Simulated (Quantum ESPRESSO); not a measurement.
# CdS (Hawleyite): modes at Γ and the response to a field, part 3 of 4

Aim: the zone-centre modes of CdS (Hawleyite).

Quantum ESPRESSO 7.5; DFT PBE, scalar-relativistic, plane waves, PseudoDojo norm-conserving pseudopotentials.

So far. Step 5 (Zone-centre response): The acoustic modes at Γ come out as far as 1.6 cm⁻¹ from zero, where they should vanish, a small numerical error; the Born charges miss their sum rule by 0.020 e, which is fair. Step 6 (Modes with the sum rule): The rule moves no optical mode by more than 0.1 cm⁻¹.

**7. A frozen mode**

The atoms are moved along one mode, by 0.015 Å at most in any Cartesian component, and the restoring forces give its frequency without the response code: a check of the response kernel of this functional.

frozen.in reads:

```
&control
   calculation = 'scf'
   prefix = 'x'
   outdir = './tmp'
   pseudo_dir = './pseudo'
   tprnfor = .true.
/
&system
   ibrav = 2
   celldm(1) = 11.20428551
   nat = 2
   ntyp = 2
   ecutwfc = 112.0
   occupations = 'fixed'
   nbnd = 15
/
&electrons
   conv_thr = 1.0d-11
   mixing_beta = 0.7
   electron_maxstep = 100
/
ATOMIC_SPECIES
 Cd    112.4140  Cd.upf
 S      32.0600  S.upf
ATOMIC_POSITIONS crystal
 Cd     0.000721561  -0.000721561   0.000721561
 S      0.247470085   0.252529915   0.247470085
K_POINTS automatic
 8 8 8 0 0 0
```

Command:

```console
$ OMP_NUM_THREADS=1 mpirun -n 8 pw.x -nk 8 -in frozen.in > frozen.out
```

Output:

```text
[banners, grids, parts of the stress and lines that vanish by symmetry left out]
[banner, memory and clock lines left out]
Program PWSCF v.7.5

     G-vector sticks info

     bravais-lattice index     =            2
     lattice parameter (alat)  =      11.2043  a.u.
     unit-cell volume          =     351.6353 (a.u.)^3
     number of atoms/cell      =            2
     number of atomic types    =            2
     number of electrons       =        26.00
     number of Kohn-Sham states=           15
     kinetic-energy cutoff     =     112.0000  Ry
     charge density cutoff     =     448.0000  Ry
     scf convergence threshold =      1.0E-11
     mixing beta               =       0.7000
     number of iterations used =            8  plain     mixing
     Exchange-correlation= PBE
                           (   1   4   3   4   0   0   0)

     celldm(1)=  11.204286  celldm(2)=   0.000000  celldm(3)=   0.000000
     celldm(4)=   0.000000  celldm(5)=   0.000000  celldm(6)=   0.000000

     crystal axes: (cart. coord. in units of alat)
               a(1) = (  -0.500000   0.000000   0.500000 )
               a(2) = (   0.000000   0.500000   0.500000 )
               a(3) = (  -0.500000   0.500000   0.000000 )

     reciprocal axes: (cart. coord. in units 2 pi/alat)
               b(1) = ( -1.000000 -1.000000  1.000000 )
               b(2) = (  1.000000  1.000000  1.000000 )
               b(3) = ( -1.000000  1.000000 -1.000000 )

     PseudoPot. # 1 for Cd read from file:
     ./pseudo/Cd.upf
     Pseudo is Norm-conserving + core correction, Zval = 20.0
     Using radial grid of 1368 points,  6 beta functions with:
                l(1) =   0
                l(2) =   0
                l(3) =   1
                l(4) =   1
                l(5) =   2
                l(6) =   2

     PseudoPot. # 2 for S  read from file:
     ./pseudo/S.upf
     Pseudo is Norm-conserving + core correction, Zval =  6.0
     Using radial grid of 1148 points,  6 beta functions with:
                l(1) =   0
                l(2) =   0
                l(3) =   1
                l(4) =   1
                l(5) =   2
                l(6) =   2

     atomic species   valence    mass     pseudopotential
     Cd               20.00   112.41400     Cd( 1.00)
     S                 6.00    32.06000     S ( 1.00)

      4 Sym. Ops. (no inversion) found

   Cartesian axes

     site n.     atom                  positions (alat units)
         1        Cd     tau(   1) = (  -0.0007216   0.0000000   0.0000000  )
         2        S      tau(   2) = (  -0.2474701   0.2500000   0.2500000  )

     number of k points=    95
                       cart. coord. in units 2pi/alat
        k(    1) = (   0.0000000   0.0000000   0.0000000), wk =   0.0039062
        k(    2) = (  -0.1250000   0.1250000  -0.1250000), wk =   0.0156250
        k(    3) = (  -0.2500000   0.2500000  -0.2500000), wk =   0.0156250
        [... further k-points left out ...]

     Dense  grid:    56377 G-vectors     FFT dimensions: (  54,  54,  54)

     Initial potential from superposition of free atoms

     starting charge      25.9997, renormalised to      26.0000
     Starting wfcs are   14 randomized atomic wfcs +    1 random wfcs

     per-process dynamical memory:    59.2 Mb

     Self-consistent Calculation

     iteration #  1     ecut=   112.00 Ry     beta= 0.70
     Davidson diagonalization with overlap
     ethr =  1.00E-02,  avg # of iterations =  5.0

     Threshold (ethr) on eigenvalues was too large:
     Diagonalizing with lowered threshold

     Davidson diagonalization with overlap
     ethr =  5.12E-04,  avg # of iterations =  1.7

     total energy              =    -372.71747388 Ry
     estimated scf accuracy    <       0.12890174 Ry

     iteration #  2     ecut=   112.00 Ry     beta= 0.70
     Davidson diagonalization with overlap
     ethr =  4.96E-04,  avg # of iterations =  2.3

     total energy              =    -372.75458766 Ry
     estimated scf accuracy    <       0.07307703 Ry

     iteration #  3     ecut=   112.00 Ry     beta= 0.70
     Davidson diagonalization with overlap
     ethr =  2.81E-04,  avg # of iterations =  2.0

     total energy              =    -372.76959958 Ry
     estimated scf accuracy    <       0.00066153 Ry

     iteration #  4     ecut=   112.00 Ry     beta= 0.70
     Davidson diagonalization with overlap
     c_bands:  1 eigenvalues not converged
     ethr =  2.54E-06,  avg # of iterations =  6.3

     total energy              =    -372.76978718 Ry
     estimated scf accuracy    <       0.00010208 Ry

     iteration #  5     ecut=   112.00 Ry     beta= 0.70
     Davidson diagonalization with overlap
     ethr =  3.93E-07,  avg # of iterations =  2.0

     total energy              =    -372.76980064 Ry
     estimated scf accuracy    <       0.00000465 Ry

     iteration #  6     ecut=   112.00 Ry     beta= 0.70
     Davidson diagonalization with overlap
     ethr =  1.79E-08,  avg # of iterations =  2.4

     total energy              =    -372.76980213 Ry
     estimated scf accuracy    <       0.00000036 Ry

     iteration #  7     ecut=   112.00 Ry     beta= 0.70
     Davidson diagonalization with overlap
     ethr =  1.39E-09,  avg # of iterations =  2.8

     total energy              =    -372.76980224 Ry
     estimated scf accuracy    <       0.00000001 Ry

     iteration #  8     ecut=   112.00 Ry     beta= 0.70
     Davidson diagonalization with overlap
     ethr =  4.78E-11,  avg # of iterations =  3.4

     total energy              =    -372.76980224 Ry
     estimated scf accuracy    <          4.9E-09 Ry

     iteration #  9     ecut=   112.00 Ry     beta= 0.70
     Davidson diagonalization with overlap
     ethr =  1.89E-11,  avg # of iterations =  2.0

     total energy              =    -372.76980224 Ry
     estimated scf accuracy    <          1.4E-10 Ry

     iteration # 10     ecut=   112.00 Ry     beta= 0.70
     Davidson diagonalization with overlap
     ethr =  5.34E-13,  avg # of iterations =  3.0

     total energy              =    -372.76980224 Ry
     estimated scf accuracy    <          3.0E-11 Ry

     iteration # 11     ecut=   112.00 Ry     beta= 0.70
     Davidson diagonalization with overlap
     ethr =  1.15E-13,  avg # of iterations =  2.5

     End of self-consistent calculation

          k = 0.0000 0.0000 0.0000 (  7119 PWs)   bands (ev):

   -94.9693 -56.0335 -56.0325 -56.0315  -5.7732  -1.2660  -1.2541  -1.2425
    -0.8391  -0.8390   6.2964   6.3047   6.3115   7.3434  12.8411

          k =-0.1250 0.1250-0.1250 (  7048 PWs)   bands (ev):

   -94.9693 -56.0335 -56.0325 -56.0315  -5.7176  -1.2462  -1.2326  -1.1937
    -0.8398  -0.8395   5.3209   6.1852   6.2006   8.1738  12.5631

     [... levels at further k-points left out ...]

     highest occupied, lowest unoccupied level (ev):     6.3115    7.3434

!    total energy              =    -372.76980224 Ry
     estimated scf accuracy    <          1.4E-12 Ry

     The total energy is the sum of the following terms:
     one-electron contribution =    -254.93675552 Ry
     hartree contribution      =     132.49628886 Ry
     xc contribution           =     -54.73959972 Ry
     ewald contribution        =    -195.58973585 Ry

     convergence has been achieved in  11 iterations

     Forces acting on atoms (cartesian axes, Ry/au):

     atom    1 type  1   force =     0.00321271   -0.00000000    0.00000000
     atom    2 type  2   force =    -0.00321271    0.00000000   -0.00000000

     Total force =     0.004543     Total SCF correction =     0.000000

     XML data file, charge density, pseudopotentials, collected wavefunctions
```

Elapsed: 27 s, on 8 MPI ranks of Arm Neoverse V2, shared host; 3.6 min of CPU time.

Read from the output:

```yaml
gap_on_the_k_mesh: 1.032 eV
frequency_from_the_forces: 216.1 cm⁻¹
frequency_from_linear_response: 216.2 cm⁻¹
```

The forces give 216.1 cm⁻¹ against 216.2 cm⁻¹ from linear response after the sum rule.

**8. Modes along a direction of q (1 0 0)**

A longitudinal polar mode sets up a macroscopic field that stiffens it; the term hangs on the direction from which q goes to zero.

dynmat.in reads:

```
&input
   fildyn = 'g.dyn'
   asr = 'simple'
   fileig = 'dynmat.eig'
   q(1) = 1.0
   q(2) = 0.0
   q(3) = 0.0
/
```

Command:

```console
$ dynmat.x -in dynmat.in > dynmat.out
```

Output:

```text
[banner, memory and clock lines left out]
Program DYNMAT v.7.5

     Reading Dynamical Matrix from file g.dyn
     ...Force constants read
     ...epsilon and Z* read

     Polarizability (A^3 units)
     multiply by 0.340980 for Clausius-Mossotti correction
        24.042390    0.000000   -0.000000
         0.000000   24.042390    0.000000
        -0.000000   -0.000000   24.042390

     IR activities are in (D/A)^2/amu units

# mode   [cm-1]    [THz]      IR
    1      0.00    0.0000    0.0000
    2      0.00    0.0000    0.0000
    3      0.00    0.0000    0.0000
    4    216.16    6.4802    4.7111
    5    216.16    6.4802    4.7111
    6    274.02    8.2150    4.7111
```

Run time: 0.47 s. Hardware: 1 thread.

Numbers from this step:

* highest mode moved by the LO-TO term: 274.0 cm⁻¹

Zone-centre frequencies as printed; negative means imaginary. Modes:

```tsv
mode	frequency (cm⁻¹)
1	0
2	0
3	0
4	216.2
5	216.2
6	274
```

The field moves one mode, from 216 to 274 cm⁻¹; the others stay.

**9. Ground state, volume × 0.94**

Bonds stiffen under compression, so frequencies follow the volume; the atoms are not relaxed anew.

scf.in reads:

```
&control
   calculation = 'scf'
   prefix = 'x'
   outdir = './tmp'
   pseudo_dir = './pseudo'
   tprnfor = .true.
   tstress = .true.
/
&system
   ibrav = 2
   celldm(1) = 10.97556244
   nat = 2
   ntyp = 2
   ecutwfc = 112.0
   occupations = 'fixed'
   nbnd = 15
/
&electrons
   conv_thr = 1.0d-12
   mixing_beta = 0.7
   electron_maxstep = 100
/
ATOMIC_SPECIES
 Cd    112.4140  Cd.upf
 S      32.0600  S.upf
ATOMIC_POSITIONS crystal
 Cd     0.000000000   0.000000000   0.000000000
 S      0.250000000   0.250000000   0.250000000
K_POINTS automatic
 8 8 8 0 0 0
```

Command:

```console
$ OMP_NUM_THREADS=1 mpirun -n 8 pw.x -nk 8 -in scf.in > scf.out
```

Output:

```text
[banners, grids, parts of the stress and lines that vanish by symmetry left out]
[banner, memory and clock lines left out]
Program PWSCF v.7.5

[...]
kinetic-energy cutoff     =     112.0000  Ry
     charge density cutoff     =     448.0000  Ry
     scf convergence threshold =      1.0E-12
[...]
Exchange-correlation= PBE
                           (   1   4   3   4   0   0   0)
[...]
24 Sym. Ops. (no inversion) found
[...]
number of k points=    29
[...]
End of self-consistent calculation
[...]
highest occupied, lowest unoccupied level (ev):     7.1643    8.3376
!    total energy              =    -372.76727960 Ry
[...]
convergence has been achieved in  11 iterations
[...]
atom    1 type  1   force =     0.00000000    0.00000000    0.00000000
     atom    2 type  2   force =     0.00000000    0.00000000    0.00000000
     Total force =     0.000000     Total SCF correction =     0.000000
[...]
total   stress  (Ry/bohr**3)                   (kbar)     P=       38.06
[...]
XML data file, charge density, pseudopotentials, collected wavefunctions
```

Wall time 10 s (8 MPI ranks).

Read from the output:

```
volume per atom   : 24.49 Å³
pressure          : 3.806 GPa
gap on the k-mesh : 1.173 eV
```

**10. Linear response at Γ, volume × 0.94**

It starts from a fresh copy of the ground state of step 9.

ph.in reads:

```
phonons
&inputph
   prefix = 'x'
   outdir = './tmp'
   fildyn = 's.dyn'
   tr2_ph = 1.0d-18
   epsil = .true.
/
0.000000000000 0.000000000000 0.000000000000
```

Command:

```console
$ OMP_NUM_THREADS=1 mpirun -n 8 ph.x -nk 8 -in ph.in > ph.out
```

Output:

```text
[banners, grids, parts of the stress and lines that vanish by symmetry left out]
[banner, memory and clock lines left out]
Program PHONON v.7.5

[...]
Exchange-correlation= PBE
                           (   1   4   3   4   0   0   0)
[...]
kinetic-energy cut-off    =     112.0000  Ry
     charge density cut-off    =     448.0000  Ry
     convergence threshold     =      1.0E-18
[...]
Exchange-correlation= PBE
                           (   1   4   3   4   0   0   0)
[...]
q = (   0.0000000   0.0000000   0.0000000 )
     25 Sym.Ops. (with q -> -q+G )
     G cutoff = 1367.0105  (  52873 G-vectors)     FFT grid: ( 54, 54, 54)
     number of k points=    29
[...]
Mode symmetry, T_d (-43m)  point group:
[...]
Dielectric constant
[...]
End of electric fields calculation
          Dielectric constant in cartesian axis
          (       6.538100611      -0.000000000      -0.000000000 )
          (      -0.000000000       6.538100611       0.000000000 )
          (      -0.000000000       0.000000000       6.538100611 )
          Effective charges (d Force / dE) in cartesian axis without acoustic sum rule applied (asr)
           atom    1  Cd    Mean Z*:        2.17154
      Ex  (        2.17154        0.00000        0.00000 )
      Ey  (        0.00000        2.17154        0.00000 )
      Ez  (        0.00000       -0.00000        2.17154 )
           atom    2  S     Mean Z*:       -2.19020
      Ex  (       -2.19020        0.00000        0.00000 )
      Ey  (        0.00000       -2.19020        0.00000 )
      Ez  (        0.00000        0.00000       -2.19020 )
          Effective charges Sum: Mean:       -0.01866
[...]
Effective charges (d Force / dE) in cartesian axis with asr applied:
           atom    1  Cd    Mean Z*:        2.18087
[...]
atom    2  S     Mean Z*:       -2.18087
[...]
Representation #   1 modes #   1   2   3
[...]
End of self-consistent calculation
     Convergence has been achieved
     Representation #   2 modes #   4   5   6
[...]
[... iterations left out ...]
      iter #   6   av.it.:  19.0
      thresh= 6.104E-08 alpha_mix =  0.700 |ddv_scf|^2 =  5.234E-15
```

It took 4.3 min on 8 MPI ranks.

The run was cut off at its time limit.

**11. Ground state, volume × 0.97**

scf.in, as its differences from that of step 9:

```diff
@@ -10,3 +10,3 @@
    ibrav = 2
-   celldm(1) = 10.97556244
+   celldm(1) = 11.09110317
    nat = 2
```

Command:

```console
$ OMP_NUM_THREADS=1 mpirun -n 8 pw.x -nk 8 -in scf.in > scf.out
```

Output:

```text
[banners, grids, parts of the stress and lines that vanish by symmetry left out]
[banner, memory and clock lines left out]
Program PWSCF v.7.5

[...]
kinetic-energy cutoff     =     112.0000  Ry
     charge density cutoff     =     448.0000  Ry
     scf convergence threshold =      1.0E-12
[...]
Exchange-correlation= PBE
                           (   1   4   3   4   0   0   0)
[...]
24 Sym. Ops. (no inversion) found
[...]
number of k points=    29
[...]
End of self-consistent calculation
[...]
highest occupied, lowest unoccupied level (ev):     6.7194    7.8251
!    total energy              =    -372.76925050 Ry
[...]
convergence has been achieved in  11 iterations
[...]
atom    1 type  1   force =    -0.00000000   -0.00000000    0.00000000
     atom    2 type  2   force =     0.00000000    0.00000000   -0.00000000
     Total force =     0.000000     Total SCF correction =     0.000000
[...]
total   stress  (Ry/bohr**3)                   (kbar)     P=       17.44
[...]
XML data file, charge density, pseudopotentials, collected wavefunctions
```

It took 10 s on 8 MPI ranks; 82 s of CPU time.

Read from the output:

- volume per atom: 25.27 Å³
- pressure: 1.744 GPa
- gap on the k-mesh: 1.106 eV

**12. Linear response at Γ, volume × 0.97**

It starts from a fresh copy of the ground state of step 11.

ph.in is that of step 10.

Command:

```console
$ OMP_NUM_THREADS=1 mpirun -n 8 ph.x -nk 8 -in ph.in > ph.out
```

Output:

```text
[banners, grids, parts of the stress and lines that vanish by symmetry left out]
[banner, memory and clock lines left out]
Program PHONON v.7.5

[...]
Exchange-correlation= PBE
                           (   1   4   3   4   0   0   0)
[...]
kinetic-energy cut-off    =     112.0000  Ry
     charge density cut-off    =     448.0000  Ry
     convergence threshold     =      1.0E-18
[...]
Exchange-correlation= PBE
                           (   1   4   3   4   0   0   0)
[...]
q = (   0.0000000   0.0000000   0.0000000 )
     25 Sym.Ops. (with q -> -q+G )
     G cutoff = 1395.9433  (  54601 G-vectors)     FFT grid: ( 54, 54, 54)
     number of k points=    29
[...]
Mode symmetry, T_d (-43m)  point group:
[...]
Dielectric constant
[...]
End of electric fields calculation
          Dielectric constant in cartesian axis
          (       6.653259417       0.000000000       0.000000000 )
          (       0.000000000       6.653259417       0.000000000 )
          (       0.000000000       0.000000000       6.653259417 )
          Effective charges (d Force / dE) in cartesian axis without acoustic sum rule applied (asr)
           atom    1  Cd    Mean Z*:        2.20988
      Ex  (        2.20988       -0.00000        0.00000 )
      Ey  (        0.00000        2.20988        0.00000 )
      Ez  (        0.00000        0.00000        2.20988 )
           atom    2  S     Mean Z*:       -2.22921
      Ex  (       -2.22921       -0.00000        0.00000 )
      Ey  (        0.00000       -2.22921       -0.00000 )
      Ez  (        0.00000       -0.00000       -2.22921 )
          Effective charges Sum: Mean:       -0.01932
[...]
Effective charges (d Force / dE) in cartesian axis with asr applied:
           atom    1  Cd    Mean Z*:        2.21955
[...]
atom    2  S     Mean Z*:       -2.21955
[...]
Representation #   1 modes #   1   2   3
[...]
End of self-consistent calculation
     Convergence has been achieved
     Representation #   2 modes #   4   5   6
[...]
[... iterations left out ...]
      iter #   7   av.it.:  17.7
      thresh= 7.339E-09 alpha_mix =  0.700 |ddv_scf|^2 =  3.981E-16
```

Elapsed: 4.5 min, on 8 MPI ranks.

The run was cut off at its time limit.

**13. Self-consistent run for the response, volume × 1.03**

scf.in, as its differences from that of step 11:

```diff
@@ -10,3 +10,3 @@
    ibrav = 2
-   celldm(1) = 11.09110317
+   celldm(1) = 11.31522625
    nat = 2
```

Command:

```console
$ OMP_NUM_THREADS=1 mpirun -n 8 pw.x -nk 8 -in scf.in > scf.out
```

Output:

```text
[banners, grids, parts of the stress and lines that vanish by symmetry left out]
[banner, memory and clock lines left out]
Program PWSCF v.7.5

[...]
kinetic-energy cutoff     =     112.0000  Ry
     charge density cutoff     =     448.0000  Ry
     scf convergence threshold =      1.0E-12
[...]
Exchange-correlation= PBE
                           (   1   4   3   4   0   0   0)
[...]
24 Sym. Ops. (no inversion) found
[...]
number of k points=    29
[...]
End of self-consistent calculation
[...]
highest occupied, lowest unoccupied level (ev):     5.9165    6.8890
!    total energy              =    -372.76932079 Ry
[...]
convergence has been achieved in  11 iterations
[...]
atom    1 type  1   force =    -0.00000000    0.00000000    0.00000000
     atom    2 type  2   force =     0.00000000   -0.00000000   -0.00000000
     Total force =     0.000000     Total SCF correction =     0.000000
[...]
total   stress  (Ry/bohr**3)                   (kbar)     P=      -14.71
[...]
XML data file, charge density, pseudopotentials, collected wavefunctions
```

Wall time 11 s (8 MPI ranks); 84 s of CPU time.

This step gave:

- volume per atom: 26.84 Å³
- pressure: -1.471 GPa
- gap on the k-mesh: 0.9725 eV

(Part 3 of 4 ends here.)

[Host names and launcher messages were left out of these logs when they were recorded.]

[Logs are printed without paths, hosts, clocks, repeated set-up lines and the standing remarks that a program may print on its own settings, such as how far it seeks lower states.]

[Hosts, paths, dates, database ids (printed as entryN), source tags and the programs' standing remarks are cut or masked in the printed files.]
